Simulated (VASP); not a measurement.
# MgI2 in VASP: notebook

One slab, MgI2, is run at these levels: PBE+D3(BJ); tasks: single point, relaxation of the atoms.

All numbers are computed with VASP 6.6.1; they aren't measurements. Logs are shortened: lines on timing, memory, paths and dates and some standing lists are left out, and cuts for length are marked.

## 1. The undisturbed slab

The cell holds a slab with vacuum, 3 atoms: a = 4.039 Å, b = 4.039 Å, c = 32.000 Å, α = 90.00°, β = 90.00°, γ = 120.00°.

The cell was built by a generator and needn't be a form met in nature.

## 2. Single point, PBE+D3(BJ) (biaxial strain +0.040, atoms relaxed)

INCAR reads:

```
PREC = Accurate
ENCUT = 520
EDIFF = 1E-6
ISMEAR = 0
SIGMA = 0.02
LREAL = False
LASPH = True
NELM = 100
ALGO = Normal
ISIF = 2
LWAVE = False
LCHARG = False
LDIPOL = True
IDIPOL = 3
DIPOL = 0.5 0.5 0.500
GGA = PE
IVDW = 12
NBANDS = 15
```

KPOINTS reads:

```
regular mesh
0
Gamma
  6 6 1
```

POSCAR reads:

```
MgI2
1.0
    4.2005858840      0.0000000000      0.0000000000
   -2.1002929420      3.6378140863      0.0000000000
    0.0000000000      0.0000000000     32.0000000000
Mg I
1 2
Direct
    0.0000000000      0.0000000000      0.5000000000
    0.3333333333      0.6666666667      0.5571039144
    0.3333333333      0.6666666667      0.4428960856
```

Potentials or basis: VASP PAW PBE potentials, release 64 (Mg, I).

Run with:

```sh
$ cat potpaw_PBE.64/Mg/POTCAR potpaw_PBE.64/I/POTCAR > POTCAR
$ mpirun -np 1 vasp_std > vasp.out
```

OUTCAR:

```text
PREC = Accurate
   ENCUT = 520
   EDIFF = 1E-6
   ISMEAR = 0
   LREAL = False
   LASPH = True
   NELM = 100
   ISIF = 2
   GGA = PE
   IVDW = 12
 IVDW          = 12

 ion  position               nearest neighbor table
   1  0.000  0.000  0.500-   2 3.04   3 3.04   2 3.04   3 3.04   2 3.04   3 3.04
   2  0.333  0.667  0.557-   1 3.04   1 3.04   1 3.04
   3  0.333  0.667  0.443-   1 3.04   1 3.04   1 3.04

  LATTYP: Found a hexagonal cell.
 ALAT       =     4.2005858840
 C/A-ratio  =     7.6179849392

  Lattice vectors:

 A1 = (   4.2005858840,   0.0000000000,   0.0000000000)
 A2 = (  -2.1002929420,   3.6378140863,   0.0000000000)
 A3 = (   0.0000000000,   0.0000000000,  32.0000000000)

Analysis of symmetry for initial positions (statically):
=====================================================================
 Subroutine PRICEL returns:
 Original cell was already a primitive cell.

 Routine SETGRP: Setting up the symmetry group for a
 hexagonal supercell.

 Subroutine GETGRP returns: Found 12 space group operations
 (whereof 12 operations were pure point group operations)
 out of a pool of 24 trial point group operations.

The static configuration has the point symmetry D_3h.

Analysis of symmetry for dynamics (positions and initial velocities):
=====================================================================
 Subroutine PRICEL returns:
 Original cell was already a primitive cell.

 Routine SETGRP: Setting up the symmetry group for a
 hexagonal supercell.

 Subroutine GETGRP returns: Found 12 space group operations
 (whereof 12 operations were pure point group operations)
 out of a pool of 24 trial point group operations.

The dynamic configuration has the point symmetry D_3h.

 Subroutine INISYM returns: Found 12 space group operations
 (whereof 12 operations are pure point group operations),
 and found     1 'primitive' translations

----------------------------------------------------------------------------------------

                                     Primitive cell

  volume of cell :     488.9904

  direct lattice vectors                    reciprocal lattice vectors
     4.200585884  0.000000000  0.000000000     0.238062029  0.137445177  0.000000000
    -2.100292942  3.637814086  0.000000000     0.000000000  0.274890353  0.000000000
     0.000000000  0.000000000 32.000000000     0.000000000  0.000000000  0.031250000

  length of vectors
     4.200585884  4.200585884 32.000000000     0.274890353  0.274890353  0.031250000

  position of ions in fractional coordinates (direct lattice)
     0.000000000  0.000000000  0.500000000
     0.333333333  0.666666667  0.557103914
     0.333333333  0.666666667  0.442896086

  ion indices of the primitive-cell ions
   primitive index   ion index
                 1           1
                 2           2
                 3           3

----------------------------------------------------------------------------------------

 KPOINTS: regular mesh

Automatic generation of k-mesh.
 Grid dimensions read from file:
 generate k-points for:    6    6    1

 Generating k-lattice:

  Cartesian coordinates                     Fractional coordinates (reciprocal lattice)
     0.039677005  0.022907529  0.000000000     0.166666667  0.000000000  0.000000000
     0.000000000  0.045815059  0.000000000     0.000000000  0.166666667  0.000000000
     0.000000000  0.000000000  0.031250000     0.000000000  0.000000000  1.000000000

  Length of vectors
     0.045815059  0.045815059  0.031250000

  Shift w.r.t. Gamma in fractional coordinates (k-lattice)
     0.000000000  0.000000000  0.000000000

 Subroutine IBZKPT returns following result:
 ===========================================

 Found      7 irreducible k-points:

 Following reciprocal coordinates:
            Coordinates               Weight
  0.000000  0.000000  0.000000      1.000000
  0.166667  0.000000  0.000000      6.000000
  0.333333  0.000000  0.000000      6.000000
  0.500000  0.000000  0.000000      3.000000
  0.166667  0.166667  0.000000      6.000000
  0.333333  0.166667  0.000000     12.000000
  0.333333  0.333333  0.000000      2.000000
   k-points           NKPTS =      7   k-points in BZ     NKDIM =      7   number of bands    NBANDS=     15
   number of dos      NEDOS =    301   number of ions     NIONS =      3
   total plane-waves  NPLWV = 245760
   dimension x,y,z NGX =    32 NGY =   32 NGZ =  240
   dimension x,y,z NGXF=    64 NGYF=   64 NGZF=  480
   ions per type =               1   2
   NGX,Y,Z   is equivalent  to a cutoff of  12.66, 12.66, 12.47 a.u.
   NGXF,Y,Z  is equivalent  to a cutoff of  25.33, 25.33, 24.94 a.u.
 SYSTEM =  unknown system
   PREC   = accura    normal or accurate (medium, high low for compatibility)
   ISTART =      0    job   : 0-new  1-cont  2-samecut
   ICHARG =      2    charge: 1-file 2-atom 10-const
   ISPIN  =      1    spin polarized calculation?
   LNONCOLLINEAR =      F non collinear calculations
   LSORBIT =      F    spin-orbit coupling
   LASPH  =      T    aspherical Exc in radial PAW
   ENCUT  =  520.0 eV  38.22 Ry    6.18 a.u.   7.81  7.81 59.50*2*pi/ulx,y,z
   NELM   =    100;   NELMIN=  2; NELMDL= -5     # of ELM steps
   EDIFF  = 0.1E-05   stopping-criterion for ELM
   LREAL  =      F    real-space projection
   EDIFFG = 0.1E-04   stopping-criterion for IOM
   NSW    =      0    number of steps for IOM
   IBRION =     -1    ionic relax: 0-MD 1-quasi-New 2-CG
   NFREE  =      0    steps in history (QN), initial steepest desc. (CG)
   ISIF   =      2    stress and relaxation
   ISYM   =      2    0-nonsym 1-usesym 2-fastsym
   POTIM  = 0.5000    time-step for ionic-motion
   TEBEG  =    0.0;   TEEND  =   0.0 temperature during run
   PSTRESS=    0.0 pullay stress
   NELECT =      16.0000    total number of electrons
   NUPDOWN=      -1.0000    fix difference up-down
   EMIN   =  10.00;   EMAX   =-10.00  energy-range for DOS
   EFERMI =   0.00;   METHOD = LEGACY
   ISMEAR =     0;   SIGMA  =   0.02  broadening in eV -4-tet -1-fermi 0-gaus
   EFERMI_NEDOS =   21; number of points for ismear=-14 and -15
   IALGO  =     38    algorithm
   IMIX   =      4    mixing-type and parameters
     AMIX     =   0.40;   BMIX     =  1.00
     AMIX_MAG =   1.60;   BMIX_MAG =  1.00
  volume/ion in A,a.u.               =     163.00      1099.96
  Fermi-wavevector in a.u.,A,eV,Ry     =   0.523618  0.989495  3.730391  0.274176
  Thomas-Fermi vector in A             =   1.542983
   LORBIT       =      0    0 simple, 1 ext, 2 COOP (PROOUT), +10 PAW based schemes
   GGA     = PE    functional components
   LHFCALC =     F    Hartree Fock is set to
   AEXX    =    0.0000 exact exchange contribution
   IVDW    =    12    specifies the selected vdW correction
   LEPSILON=     F    determine dielectric tensor
   LRPA    =     F    only Hartree local field effects (RPA)
 non-spin polarized calculation
 Gauss-broadening in eV      SIGMA  =   0.02
  energy-cutoff  :      520.00
  volume of cell :      488.99
 maximum number of plane-waves:     13186
 NGX is ok and might be reduce to    32
   NGX = 15   NGY = 15   NGZ =119

 dipolmoment           0.000000      0.000000      0.000000 electrons x Angstroem

 number of electron      15.9999998 magnetization

 dipolmoment           0.000000      0.000000     -0.000000 electrons x Angstroem

 Free energy of the ion-electron system (eV)
  ---------------------------------------------------
  ext. energy  EPLUGINS =         0.00000000
  ---------------------------------------------------
  free energy    TOTEN  =        -7.22845594 eV

  energy without entropy =       -7.22845594  energy(sigma->0) =       -7.22845594

 E-fermi :  -4.3637     XC(G=0):  -2.0853

 val. band max:       -4.4739872152   @ k =   0.0000   0.0000   0.0000
 cond. band min:      -1.5617964243   @ k =   0.0000   0.0000   0.0000
 fundamental gap:      2.9121907909
 Fermi energy:        -4.3637354822

 k-point     1 :       0.0000    0.0000    0.0000
  band No.  band energies     occupation
      1     -16.3574      2.00000
      2     -15.8838      2.00000
      3      -7.7399      2.00000
      4      -5.2176      2.00000
      5      -4.9559      2.00000
      6      -4.9559      2.00000
      7      -4.4740      2.00000
      8      -4.4740      2.00000
      9      -1.5618      0.00000
     10       0.5825      0.00000
     11       1.2790      0.00000
     12       1.6767      0.00000
     13       1.8970      0.00000
     14       1.9043      0.00000
     15       1.9043      0.00000

 k-point     2 :       0.1667    0.0000    0.0000
  band No.  band energies     occupation
      1     -16.2515      2.00000
      2     -15.7922      2.00000
      3      -7.6094      2.00000
      4      -5.9056      2.00000
      5      -5.3105      2.00000
      6      -5.1521      2.00000
      7      -5.0659      2.00000
      8      -4.6393      2.00000
      9      -0.8832      0.00000
     10       0.9201      0.00000
     11       1.3386      0.00000
     12       1.5251      0.00000
     13       1.9902      0.00000
     14       2.2065      0.00000
     15       2.2659      0.00000
[... 59 lines left out ...]
      3      -7.7319      2.00000
      4      -6.7898      2.00000
      5      -6.7257      2.00000
      6      -6.2026      2.00000
      7      -5.5101      2.00000
      8      -4.6729      2.00000
      9      -1.0289      0.00000
     10       0.0455      0.00000
     11       1.8904      0.00000
     12       2.0468      0.00000
     13       2.8774      0.00000
     14       2.9138      0.00000
     15       4.0241      0.00000

 k-point     7 :       0.3333    0.3333    0.0000
  band No.  band energies     occupation
      1     -15.8317      2.00000
      2     -15.4353      2.00000
      3      -7.5065      2.00000
      4      -6.9864      2.00000
      5      -6.6785      2.00000
      6      -6.5059      2.00000
      7      -6.2014      2.00000
      8      -4.5971      2.00000
      9      -0.8448      0.00000
     10      -0.1591      0.00000
     11       2.8678      0.00000
     12       3.0089      0.00000
     13       3.4162      0.00000
     14       3.4622      0.00000
     15       3.5438      0.00000

------------------------ aborting loop because EDIFF is reached ----------------------------------------

 vacuum level on the upper side and lower side of the slab       (xc-potential included)        -0.007        -0.007

 Edisp (eV)   -0.64808

 E8    (eV) :    -0.3039

  FORCE on cell =-STRESS in cart. coord.  units (eV):
  Direction    XX          YY          ZZ          XY          YZ          ZX
  --------------------------------------------------------------------------------------
  -------------------------------------------------------------------------------------
  Total      -1.75015    -1.75015    -0.03810     0.00000    -0.00000     0.00000
  in kB      -5.73437    -5.73437    -0.12485     0.00000    -0.00000     0.00000
  external pressure =       -3.86 kB  Pullay stress =        0.00 kB

 VOLUME and BASIS-vectors are now :
 -----------------------------------------------------------------------------
  energy-cutoff  :      520.00
  volume of cell :      488.99
      direct lattice vectors                 reciprocal lattice vectors
     4.200585884  0.000000000  0.000000000     0.238062029  0.137445177  0.000000000
    -2.100292942  3.637814086  0.000000000     0.000000000  0.274890353  0.000000000
     0.000000000  0.000000000 32.000000000     0.000000000  0.000000000  0.031250000

 POSITION                                       TOTAL-FORCE (eV/Angst)
 -----------------------------------------------------------------------------------
      0.00000      0.00000     16.00000        -0.000000      0.000000      0.000000
     -0.00000      2.42521     17.82733         0.000000      0.000000     -0.009716
     -0.00000      2.42521     14.17267         0.000000      0.000000      0.009716
 -----------------------------------------------------------------------------------
    total drift:                                0.000000     -0.000000     -0.000000

  FREE ENERGIE OF THE ION-ELECTRON SYSTEM (eV)
  ---------------------------------------------------
  free  energy   TOTEN  =        -7.8765312003 eV

  energy  without entropy=       -7.8765312003  energy(sigma->0) =       -7.87653120

 vacuum level on the upper side and lower side of the slab         1.851         1.851
```

Wall time 1.7 min (1 thread of Intel Xeon Platinum 8488C (Sapphire Rapids), shared host); peak memory 0.54 GiB.

What came out:

| Quantity | Value |
| --- | --- |
| Free energy | -7.8765 eV |
| Largest force | 0.010 eV/Å |
| Band gap on the k mesh | 2.91 eV, direct |
| Dispersion energy per atom | -0.216 eV |

Forces in eV/Å, atoms in the order of the input:
```
Mg   0.000  0.000  0.000
I    0.000  0.000 -0.010
I    0.000  0.000  0.010
```

Caveat: spin-orbit coupling is left out, which moves the levels of the heavy elements.

## 3. Relaxation of the atoms, PBE+D3(BJ) (biaxial strain +0.040, atoms relaxed)

INCAR reads:

```
SYSTEM = MgI2
ALGO     = Normal         ! electronic algorithm
DIPOL    = 0.5 0.5 0.500
EDIFF    = 1E-6           ! SCF threshold, eV
EDIFFG   = -0.01          ! ionic threshold
ENCUT    = 520            ! plane-wave cutoff, eV
GGA      = PE             ! functional
IBRION   = 2              ! ionic algorithm
IDIPOL   = 3            
ISIF     = 2              ! what is computed and relaxed
ISMEAR   = 0              ! smearing method
IVDW     = 12             ! dispersion correction
LASPH    = .True.         ! aspherical terms in the spheres
LCHARG   = .False.        ! write CHGCAR
LDIPOL   = .True.       
LREAL    = .False.        ! projectors in reciprocal space
LWAVE    = .False.        ! write WAVECAR
NELM     = 100            ! most SCF steps
NSW      = 60             ! ionic steps
PREC     = Accurate       ! precision mode
SIGMA    = 0.02           ! smearing width, eV
```

KPOINTS reads:

```
k-points
0
Gamma
  6 6 1
  0 0 0
```

POSCAR reads:

```
MgI2
1.0
    4.2005858840      0.0000000000      0.0000000000
   -2.1002929420      3.6378140863      0.0000000000
    0.0000000000      0.0000000000     32.0000000000
Mg I
1 2
Direct
    0.0000000000      0.0000000000      0.5000000000
    0.3333333333      0.6666666667      0.5576169617
    0.3333333333      0.6666666667      0.4423830383
```

Potentials or basis: VASP PAW PBE potentials, release 64 (Mg, I).

Run with:

```sh
$ cat potpaw_PBE.64/Mg/POTCAR potpaw_PBE.64/I/POTCAR > POTCAR
$ mpirun -np 1 vasp_std > vasp.out
```

It took 2.7 min on 1 thread of Intel Xeon Platinum 8488C (Sapphire Rapids), shared host; peak memory 0.58 GiB.

It converged, with:

```yaml
Free_energy: -7.8765 eV
Energy_gained_by_relaxing: 0.7 meV/atom
Ionic_steps: 4
Band_gap_on_the_k_mesh: 2.91 eV, direct
Dispersion_energy_per_atom: -0.216 eV
```

The path:
```tsv
step	energy change (eV)	largest force (eV/Å)	pressure (GPa)
1	0.0000	0.1198	-0.44
2	-0.0012	0.0815	-0.42
3	-0.0021	0.0113	-0.39
4	-0.0022	0.0001	-0.38
```

Final structure:
```
CELL_PARAMETERS angstrom
4.20059 0.00000 0.00000
-2.10029 3.63781 0.00000
0.00000 0.00000 32.00000
ATOMIC_POSITIONS crystal
Mg 0.00000 0.00000 0.50000
I 0.33333 0.66667 0.55706
I 0.33333 0.66667 0.44294
```

Levels at points of the mesh, in eV from the valence-band top:
```csv
k point,band 5,band 6,band 7,band 8,band 9,band 10,band 11,band 12
"(0.00, 0.00, 0.00)",-0.48,-0.48,0.00,0.00,2.91,5.06,5.76,6.17
"(0.50, 0.00, 0.00)",-2.34,-1.17,-0.59,-0.19,3.07,3.90,5.58,6.79
```

Caveat: spin-orbit coupling is left out, which moves the levels of the heavy elements.
